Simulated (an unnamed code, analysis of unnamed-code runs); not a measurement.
# TiO2(001): segregation of V_Ti

How does the energy of V_Ti change with depth under the (001) face of TiO2? Model: a cell of 108 host atoms with 1 Ti taken out, a symmetric slab with vacuum.

Main program and level: unnamed code; plane-wave PAW DFT, PBEsol; a slab with vacuum, neutral defects.

## 1. The starting structure

The cell holds 107 atoms: 35 Ti and 72 O. Its edges and angles: a = 11.348 Å, b = 11.348 Å, c = 21.000 Å, α = 90.0°, β = 90.0°, γ = 90.0°. It derives from TiO2 (space group I4_1/amd), repeated 3×3×1. Vacuum lies along c. Nearest the centre at fractional (0.666, 0.662, 0.666): O54 at 1.74 Å, O59 at 1.92 Å, O56 at 1.94 Å, O92 at 1.94 Å, O66 at 2.20 Å, Ti87 at 2.98 Å, Ti51 at 2.98 Å, Ti60 at 3.78 Å.

The cell's shortest repeat is 11.3 Å.

## 2. The clean slab

The slab is cut stoichiometric, symmetric and without a dipole, at the in-plane lattice of the database's bulk structure, and all its atoms relax. Miller indices refer to pymatgen's conventional standard cell, whose axes can be ordered otherwise than in the space-group symbol.

File slab/input.yaml:

```yaml
crystal:
  lattice:
    - [3.78254, 0.0, 0.0]
    - [0.0, 3.78254, 0.0]
    - [0.0, 0.0, 21.0]
  atoms:
    - { symbol: Ti, position: [1.0, 1.0, 0.6716968] }
    - { symbol: Ti, position: [1.0, 0.5, 0.3283032] }
    - { symbol: Ti, position: [0.5, 0.5, 0.4427677] }
    - { symbol: Ti, position: [0.5, 1.0, 0.5572323] }
    - { symbol: O, position: [1.0, 0.5, 0.4231495] }
    - { symbol: O, position: [1.0, 1.0, 0.3086849] }
    - { symbol: O, position: [1.0, 0.5, 0.6913151] }
    - { symbol: O, position: [0.5, 0.5, 0.3479214] }
    - { symbol: O, position: [0.5, 1.0, 0.6520786] }
    - { symbol: O, position: [0.5, 0.5, 0.537614] }
    - { symbol: O, position: [0.5, 1.0, 0.462386] }
    - { symbol: O, position: [1.0, 1.0, 0.5768505] }
basis:
  ecutwfc: 420
  xc_grid: 2
hamiltonian:
  xc: pbesol
  pseudopotentials: { kind: paw, paw: { folder: soft_1 }, xc_functional: pbe }
kpoints:
  mp_grid: { grid: [3, 3, 1] }
scf:
  occupations: { method: fermi_dirac, width: 0.01 }
  max_iter: 100
relax:
  f_tol: 0.01
  max_steps: 100
  random_displacement: { amplitude: 0.03, seed: 7732 }
output:
  forces: true
  eigenvalues: true
```

Run with:

```
$ dft run input.yaml --threads 32 --pin off --max-ram 84787MiB --backend cuda --events-out ev --progress --plain --runs-dir out --max-vram 78GiB
```

Numbers of over 12 decimals in the logs are rounded to 6 here.

The log of the run:

```text
[... repeated set-up lines and file paths are left out, and long positions are rounded to six places ...]
The last accepted step is kept in <dir> (removed where the run ends without a failure and the disk answers)
Engine: dft, aarch64-unknown-linux-gnu
Pseudopotentials: kind: paw
Pseudopotential: Ti, paw, valence charge 12, recommended cutoff 420 eV (normal), soft_1/Ti.paw
Pseudopotential: O, paw, valence charge 6, recommended cutoff 420 eV (normal), soft_1/O.paw
Functional definition: PBEsol
  exchange = pbesol_x
  correlation = pbesol_c
[...]
Crystal: 12 atoms, lattice volume = 300.460 Å³
Basis set: ecut = 420 eV, 5823 PW (Γ), exchange–correlation on 54×54×288 points (8 copies of the dense FFT grid, shifted against one another)
Bands: 60, of which v1, the nominal top of the filled ones, is band 48 counted from 1 (47 counted from 0)
Symmetry: 1 space group operations
k-points: 5 of 9 (time reversal used)
Non-local potential: Ti, projectors of the file, l = 0: 3, l = 1: 2, l = 2: 3, l = 3: 1
Non-local potential: O, projectors of the file, l = 0: 2, l = 1: 2, l = 2: 1
PAW form: soft (Blöchl's): semilocal exchange-correlation on the pseudo side does not see the compensation charge
PAW frozen core: Ti, regenerated for the run's functional, and the local potential with it (the file was generated under x = pbe(κ = 0.804, μ = 0.219515), c = pbe(β = 0.066725))
PAW frozen core: O, regenerated for the run's functional, and the local potential with it (the file was generated under x = pbe(κ = 0.804, μ = 0.219515), c = pbe(β = 0.066725))
PAW one-centre angular grid: Ti, 590 points (default); XC on 64 Gauss nodes
PAW one-centre angular grid: O, 110 points (default); XC on 64 Gauss nodes
Initial density: superposition of atomic densities (neutral atoms: chi_scale 0, normalization atom)
Initial wavefunctions: pseudopotential atomic-orbital guess
[...]
Functional: x = pbesol(κ = 0.804, μ = 0.123457), c = pbesol(β = 0.046)
SCF iter   1: F=—  HF=-14416.208792 eV  |F-HF|=—  |Δ(HF+E_count)|=         —  Δρ=1.55e-1  dr2=7.81e1  ethr=3.10e-3  ⟨swp⟩=5.8  Hψ=1080  notcnv=0
preconditioner: auto → Resta (q_TF=auto, 2.256 Å⁻¹)  ε∞=2.8  [insulator: Δε(μ)=5.517 eV  Ē_g=12.811 eV  σ=0.010 eV  W_gap=1.00  n_scr=58 (ndim 8)  ℏωp=17.1 eV  f_vac=0.481  D(μ)=0.00/eV (n_scr^D=0)  ε∞_Penn≈2.8  vacuum switching on, ρ_ref=1.2e-2 e/Å³]
SCF iter   2: F=—  HF=-14404.447321 eV  |F-HF|=—  |Δ(HF+E_count)|=    1.18e1  Δρ=1.58e-1  dr2=7.61e1  ethr=3.10e-3  ⟨swp⟩=4.0  Hψ=852  notcnv=0  defer=24
SCF iter   3: F=—  HF=-14398.483231 eV  |F-HF|=—  |Δ(HF+E_count)|=    5.96e0  Δρ=4.11e-2  dr2=6.34e0  ethr=3.10e-3  ⟨swp⟩=3.2  Hψ=755  notcnv=0  defer=18
[...]
relax step   1: F+E_penalty+E_count = -14397.25174135 eV  Δ(F+E_penalty+E_count) = +0.000e0 eV  max|allowed force component| = 1.594e0 eV/Å  Δτ_max = 0.0000 Å  (12 SCF iters, dr2 threshold 2.50e-6 eV, accepted)
[...]
relax step   2: F+E_penalty+E_count = -14397.35312692 eV  Δ(F+E_penalty+E_count) = -1.014e-1 eV  max|allowed force component| = 6.010e-1 eV/Å  Δτ_max = 0.0600 Å  (6 SCF iters, dr2 threshold 1.00e-4 eV, accepted)
[...]
relax step   5: F+E_penalty+E_count = -14397.57004528 eV  Δ(F+E_penalty+E_count) = -8.507e-3 eV  max|allowed force component| = 2.741e-2 eV/Å  Δτ_max = 0.0327 Å  (6 SCF iters, dr2 threshold 5.39e-6 eV, accepted)
[...]
relax step   6: F+E_penalty+E_count = -14397.57030480 eV  Δ(F+E_penalty+E_count) = -2.595e-4 eV  max|allowed force component| = 8.034e-3 eV/Å  Δτ_max = 0.0056 Å  (7 SCF iters, accepted)
SCF converged after 7 iterations
[...]
E_xc         = -1025.726136
  E_vxc        = -1304.346317  (∫ρ·V_xc dr)
  E_paw        = -5315.161769  (= ΣΔE_a)
  E_vpaw       = -1025.750138  (= ΣTr[D̂ρ^β])
  E_aug_tail   = 0.005899  (compensation charges beyond the density's cutoff)
  E_ewald      = 25367.006255
  E_core_change = 0.839841  (= ΣΔE_core)
  E_smearing   = -0.000000  (= −TS)
  E_closure    = -0.000000  (closes the sum)
  Σ components = -14397.570305   (vs F -14397.570305, Δ=0.00e0)
--- Forces (eV/Å), atoms counted from 1 ---
  atom   1  Ti    -0.00001030    -0.00379282    -0.00162973
  atom   2  Ti    -0.00006667     0.00394588     0.00103123
  atom   3  Ti     0.00016369     0.00802402    -0.00535222
  atom   4  Ti     0.00003660    -0.00803362     0.00532171
  atom   5  O     -0.00001465    -0.00413748     0.00047843
  atom   6  O     -0.00007823    -0.00121171    -0.00266340
  atom   7  O      0.00004568     0.00080524     0.00288377
  atom   8  O     -0.00012155    -0.00258379     0.00759054
  atom   9  O      0.00006403     0.00278122    -0.00760596
  atom  10  O      0.00010999     0.00223669     0.00047503
  atom  11  O     -0.00027897    -0.00229362    -0.00054958
  atom  12  O      0.00015183     0.00426462     0.00003436
  max |Σ_I F_I| component: 1.42e-5 eV/Å
--- Band table (eV; the first three rows and the last of 5) ---
  k-point 0: bands = ["-56.6138", "-56.5833", "-56.0872", "-56.0872", [... 52 left out ...] "3.9628", "4.0208", "4.1351", "4.1465"]
  k-point 1: bands = ["-56.6052", "-56.5891", "-56.0859", "-56.0858", [... 52 left out ...] "3.4266", "3.8922", "4.2739", "4.3706"]
  [... further k-points left out ...]
--- Relaxed structure (6 steps of the walk, 6 accepted, 0 SCFs on fresh bases) ---
  F+E_penalty+E_count = -14397.57030480 eV   max|allowed force component| = 8.034e-3 eV/Å
  atoms:
    - { symbol: Ti, position: [0.999037, 0.985192, 0.666025] }
    - { symbol: Ti, position: [0.999217, 0.516294, 0.333009] }
    - { symbol: Ti, position: [0.499200, 0.490556, 0.442356] }
    - { symbol: Ti, position: [0.499043, 1.010920, 0.556678] }
    - { symbol: O, position: [0.999215, 0.531443, 0.424195] }
    - { symbol: O, position: [0.999221, 0.953516, 0.307403] }
    - { symbol: O, position: [0.999034, 0.547975, 0.691630] }
    - { symbol: O, position: [0.499215, 0.452024, 0.349344] }
    - { symbol: O, position: [0.499037, 1.049452, 0.649689] }
    - { symbol: O, position: [0.498978, 0.498444, 0.537031] }
    - { symbol: O, position: [0.499280, 1.003033, 0.462003] }
    - { symbol: O, position: [0.999034, 0.970033, 0.574838] }
```

Run time: 2.7 s. Hardware: 1 × NVIDIA GB200 with 32 threads of Arm Neoverse V2, shared host; peak memory 1.1 GiB; 10 s of CPU time.

Step by step:

```tsv
step	energy less that of the first step (eV)	largest force component (eV/Å)
1	0.0000	1.5942
2	-0.1014	0.6010
3	-0.1658	0.5814
4	-0.3098	0.2066
5	-0.3183	0.0274
6	-0.3186	0.0080
```

The atoms that moved most (Å, from the sites as typed, ahead of the random displacement, the mean shift of all atoms taken out):

```tsv
atom	dx	dy	dz	length
O8	0.000	-0.184	0.040	0.189
O9	0.000	0.184	-0.040	0.189
O7	0.000	0.179	0.017	0.179
O6	0.000	-0.179	-0.017	0.179
Ti2	0.000	0.059	0.109	0.124
Ti1	0.000	-0.059	-0.109	0.124
O12	0.000	-0.116	-0.032	0.121
O5	0.000	0.116	0.032	0.120
```

With the common shift taken out, atoms move by up to 0.19 Å from the bulk-cut sites, and by up to 0.11 Å along the normal.

On a dense mesh the slab's energy differs by 4 meV an atom, so the sampling is kept; the layers are compared at one sampling, where most of this error should cancel, which was not tested.

## 3. Does the supercell reconstruct?

The clean supercell is relaxed from displaced atoms, since a reconstruction that only the larger cell allows would otherwise be counted to the defect.

File pristine.relax/input.yaml:

```yaml
crystal:
  lattice:
    - [11.34762, 0.0, 0.0]
    - [0.0, 11.34762, 0.0]
    - [0.0, 0.0, 21.0]
  atoms:
    - { symbol: Ti, position: [0.3330122, 0.32839739, 0.66602509] }
    - { symbol: Ti, position: [0.33307246, 0.17209792, 0.33300895] }
    - { symbol: Ti, position: [0.16640007, 0.16351868, 0.44235567] }
    - { symbol: Ti, position: [0.16634778, 0.33697341, 0.55667766] }
[... 98 atom lines left out ...]
    - { symbol: O, position: [0.99967814, 0.84932502, 0.69163045] }
    - { symbol: O, position: [0.8330717, 0.81734117, 0.34934448] }
    - { symbol: O, position: [0.83301244, 1.0164839, 0.64968927] }
    - { symbol: O, position: [0.83299254, 0.8328148, 0.53703084] }
    - { symbol: O, position: [0.8330934, 1.00101111, 0.46200277] }
    - { symbol: O, position: [0.99967795, 0.99001084, 0.57483754] }
basis:
  ecutwfc: 420
  xc_grid: 2
hamiltonian:
  xc: pbesol
  pseudopotentials: { kind: paw, paw: { folder: soft_1 }, xc_functional: pbe }
kpoints:
  mp_grid: { grid: [1, 1, 1] }
scf:
  occupations: { method: fermi_dirac, width: 0.01 }
  max_iter: 100
output:
  forces: true
relax:
  f_tol: 0.015
  max_steps: 80
  random_displacement: { amplitude: 0.05, seed: 7741 }
```

The log of the run:

```text
[...]
Crystal: 108 atoms, lattice volume = 2704.138 Å³
Basis set: ecut = 420 eV, 52739 PW (Γ), exchange–correlation on 160×160×288 points (8 copies of the dense FFT grid, shifted against one another)
Bands: 540, of which v1, the nominal top of the filled ones, is band 432 counted from 1 (431 counted from 0)
Symmetry: 1 space group operations
k-points: 1
[...]
SCF iter   1: F=—  HF=-129737.595240 eV  |F-HF|=—  |Δ(HF+E_count)|=         —  Δρ=1.53e-1  dr2=6.69e2  ethr=3.10e-3  ⟨swp⟩=5.0  Hψ=1834  notcnv=0  defer=77
[...]
SCF iter   3: F=—  HF=-129583.418843 eV  |F-HF|=—  |Δ(HF+E_count)|=    5.41e1  Δρ=3.40e-2  dr2=3.91e1  ethr=3.10e-3  ⟨swp⟩=3.0  Hψ=1196  notcnv=0  defer=103
[...]
SCF iter  15: F=-129575.802015 eV  HF=-129575.802014 eV  |F-HF|=7.42e-7  |Δ(HF+E_count)|=   7.12e-6  Δρ=1.03e-5  dr2=1.94e-6  ethr=6.51e-10  ⟨swp⟩=4.0  Hψ=1474  notcnv=0
[...]
- { symbol: O, position: [0.499729, 0.483254, 0.349515] }
    - { symbol: O, position: [0.499595, 0.683046, 0.649788] }
    - { symbol: O, position: [0.499609, 0.499138, 0.537153] }
    - { symbol: O, position: [0.499739, 0.667341, 0.462134] }
    - { symbol: O, position: [0.666277, 0.656400, 0.574943] }
    - { symbol: Ti, position: [0.666276, 0.994774, 0.666147] }
    - { symbol: Ti, position: [0.666437, 0.838162, 0.333175] }
    - { symbol: Ti, position: [0.499740, 0.829915, 0.442497] }
    - { symbol: Ti, position: [0.499592, 1.003290, 0.556842] }
[...]
- { symbol: Ti, position: [0.999647, 0.328149, 0.666144] }
    - { symbol: Ti, position: [0.999706, 0.171593, 0.333213] }
[...]
- { symbol: Ti, position: [0.999616, 0.994771, 0.666125] }
    - { symbol: Ti, position: [0.999749, 0.838241, 0.333208] }
    - { symbol: Ti, position: [0.833049, 0.829880, 0.442519] }
    - { symbol: Ti, position: [0.832930, 1.003216, 0.556827] }
[...]
- { symbol: O, position: [0.832922, 1.016296, 0.649804] }
    - { symbol: O, position: [0.832925, 0.832474, 0.537149] }
    - { symbol: O, position: [0.833054, 1.000681, 0.462164] }
    - { symbol: O, position: [0.999618, 0.989648, 0.574968] }
[key lines of the parts left out:]
SCF converged after 3 iterations
```

Wall time 5.6 s (1 × NVIDIA GB200 with 32 threads); peak memory 1.6 GiB.

Atoms end at most 0.01 Å from the small cell's positions, so the small cell's structure is at least a local minimum.

[end of part 1 of 2]

[Logs are printed without paths, hosts, clocks, repeated set-up lines and the standing remarks that a program may print on its own settings, such as how far it seeks lower states.]

[Hosts, paths, dates, database ids (printed as entryN), source tags and the programs' standing remarks are cut or masked in the printed files.]

[Maps of the electrostatic potential energy from the unnamed code leave out the sawtooth potential of an applied field or a dipole correction, so their vacuum need not be flat.]
